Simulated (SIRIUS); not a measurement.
The system is TePt.

```
Pt Te
1.0
     3.55919    0.00000    0.00000
     0.00000    3.55919    0.00000
     0.00000    0.00000    3.55919
Pt Te
1 1
Direct
  0.00000 0.00000 0.00000
  0.50000 0.50000 0.50000
```

Measurements of this composition are mostly on another form, of space group No. 166.

Base run:

* Program: SIRIUS 7.10.0
* Functional: WC
* Potentials or basis: PseudoDojo 0.4.1 PBE standard (scalar relativistic)
* Cutoff: 1152 eV
* Density cutoff: 4606 eV
* k mesh: 7 × 7 × 7
* Occupations: fermi-dirac, width 0.05 eV
* Spin: no spin polarisation

Its results: band gap on the k mesh none (metal or under the smearing width); pressure -13.7 GPa.

**Question.** The run is repeated on the same cell with these changes: functional from WC to PBE; libxc names from ["XC_GGA_X_WC", "XC_GGA_C_PBE"] to ["XC_GGA_X_PBE", "XC_GGA_C_PBE"]. What comes out?

**Answer.** Band gap on the k mesh none (metal or under the smearing width); pressure -9.7 GPa.

Caveats: the potentials were made for another functional, which shifts forces and pressure (some runs).

Not every run made on this cell is shown here.

Wall times with 2 atoms in the input: WC single point, 52 s; PBE single point, 54 s. They ran on one thread of Arm Neoverse V2. This isn't a like-for-like benchmark. The hosts were shared with other jobs.
